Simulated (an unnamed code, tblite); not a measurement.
ZnHgTe₂: GFN2-xTB, run from Python

These are simulated results from tblite 0.8.0, not measurements. The cell was built from a prototype and was relaxed with r2SCAN in plane waves (unnamed code). It may be hypothetical. All runs are without spin polarisation.

The symmetry is R3m (No. 160, trigonal); a = 4.480 Å, c = 22.034 Å in the conventional setting, 31.92 Å³ an atom. Around Zn lie 4 Te at 2.64–2.71 Å; around Hg lie 4 Te at 2.81–2.82 Å; around Te lie 3 Zn at 2.71 Å and 1 Hg at 2.82 Å; around Te lie 1 Zn at 2.64 Å and 3 Hg at 2.81 Å.

tblite solves periodic systems at the zone centre alone, so the script builds a cluster of 3×3×1 conventional cells (108 atoms), which folds in a coarse mesh of k points.

run.py reads:

```python
import json
from ase import Atoms
from ase.build import make_supercell
from ase.units import Bohr, GPa, Hartree
from tblite.interface import Calculator

atoms = Atoms(['Zn', 'Hg', 'Te', 'Te'],
              cell=[[2.24017, 1.293363, 7.344815], [-2.24017, 1.293363, 7.344815], [0.0, -2.586725, 7.344815]],
              scaled_positions=[[1.000891, 0.000891, 0.000891], [0.497998, 0.497998, 0.497998], [0.370143, 0.370143, 0.370143], [0.880968, 0.880968, 0.880968]],
              pbc=True)
cluster = make_supercell(atoms, [[0, 3, -3], [3, -3, 0], [-1, -1, -1]])
calc = Calculator('GFN2-xTB', cluster.numbers, cluster.positions / Bohr, lattice=cluster.cell[:] / Bohr, periodic=cluster.pbc)
calc.set('temperature', 0.02 / Hartree)
calc.set('max-iter', 150)
res = calc.singlepoint()
levels = res.get('orbital-energies') * Hartree
nv = round(res.get('orbital-occupations').sum() / 2)
cells = len(cluster) // len(atoms)
out = {'energy_per_cell': res.get('energy') * Hartree / cells, 'homo': levels[nv - 1], 'lumo': levels[nv],
       'stress': (-res.get('virial') * Hartree / cluster.get_volume() / GPa).tolist(), 'charges': res.get('charges')[:len(atoms)].tolist(), 'electrons': 2 * nv / cells}
json.dump(out, open('results.json', 'w'))
for key, value in out.items():
    print(key, value)
```

Command: `python run.py`.

The log:

```
------------------------------------------------------------
  cycle        total energy    energy error   density error
------------------------------------------------------------
      1     -193.9122885603  -1.9434815E+02   3.5315685E-01
      2     -176.4626299199   1.7449659E+01   7.2832876E-01
      3     -207.1391909632  -3.0676561E+01   2.9824700E-01
      4     -190.9991948025   1.6139996E+01   3.8876045E-01
      5     -204.9713897492  -1.3972195E+01   3.0665474E-01
      6     -207.6424675502  -2.6710778E+00   1.5133141E-01
      7     -208.1970680614  -5.5460051E-01   9.5674049E-02
      8     -208.1037586987   9.3309363E-02   7.5512645E-02
      9     -207.9872898660   1.1646883E-01   1.2080011E-01
     10     -208.2459117512  -2.5862189E-01   7.4466311E-02
     11     -208.2589067512  -1.2995000E-02   6.9753069E-02
     12     -208.2632191775  -4.3124263E-03   6.9925165E-02
     13     -208.2960058936  -3.2786716E-02   5.1954323E-02
     14     -208.3109634698  -1.4957576E-02   3.3412889E-02
     15     -208.3338611078  -2.2897638E-02   2.4060839E-02
     16     -208.3488641606  -1.5003053E-02   1.1711463E-02
     17     -208.3519895171  -3.1253566E-03   5.3381370E-03
     18     -208.3521729465  -1.8342936E-04   3.2679301E-03
     19     -208.3522769702  -1.0402376E-04   1.3783594E-03
     20     -208.3522896316  -1.2661370E-05   1.1107506E-03
     21     -208.3522855084   4.1232068E-06   1.0445276E-03
     22     -208.3522799808   5.5275486E-06   9.5488214E-04
     23     -208.3522925071  -1.2526307E-05   7.5782086E-04
     24     -208.3523207856  -2.8278480E-05   1.2102366E-04
     25     -208.3523223035  -1.5178559E-06   9.4440508E-05
     26     -208.3523219361   3.6735648E-07   1.4718815E-04
     27     -208.3523223073  -3.7114393E-07   9.1944608E-05
     28     -208.3523225440  -2.3669884E-07   3.0075699E-05
     29     -208.3523225633  -1.9326592E-08   2.0665807E-05
     30     -208.3523225683  -4.9687969E-09   1.8097452E-05
------------------------------------------------------------

energy_per_cell -209.98353623994592
homo -8.404295332145443
lumo -7.223284860136573
stress [[5.154947629564836, -0.0002108692840400467, 3.3286989862121008e-06], [-0.0002108692840398585, 5.1547233531715255, 2.498345486190192e-06], [3.328698986223719e-06, 2.498345486141977e-06, 4.8583606990744865]]
charges [0.007669184434800802, 0.13645865107902566, -0.06954735310270727, -0.07458156802168879]
electrons 16.0
```

The cycle table is in hartree for the whole cluster, and the lines after it are in eV (the energy for one cell). The printed stress is in GPa and positive in compression, and the pressure is its mean diagonal.

GFN2-xTB gives a gap of 1.18 eV. On the same cell, plane-wave PBE (unnamed code, 6×6×6 k points and the special points) gives no gap at the points read and r2SCAN a gap of 0.36 eV; on shared hosts these took about 20 and 41 core-seconds on the 4-atom cell. Spin-orbit coupling, left out in all these runs, can cut or reorder the gap by tenths of an eV, up to about 1 eV with Pb or Bi.

The same script was run on cells scaled at fixed shape and fractional coordinates:

| volume (Å³/atom) | energy (meV/atom) | pressure (GPa, positive in compression) | gap (eV) |
| --- | --- | --- | --- |
| 28.09 | 209.5 | 13.46 | 3.30 |
| 30.01 | 80.4 | 8.50 | 2.07 |
| 31.92 | 0.0 | 5.06 | 1.18 |
| 33.84 | -44.7 | 2.58 | 0.53 |
| 35.75 | -63.2 | 0.72 | 0.08 |

The minimum lies beyond the largest of these volumes.

xTB was fitted mostly to molecules, and a small cluster samples few k points, so gaps, pressures and kinks along a curve can be far from a solid's.

Spin-orbit coupling is left out; in compounds of Pb, Bi, Tl or Hg it can lower a gap by up to about 1 eV, split its edges or invert the bands.
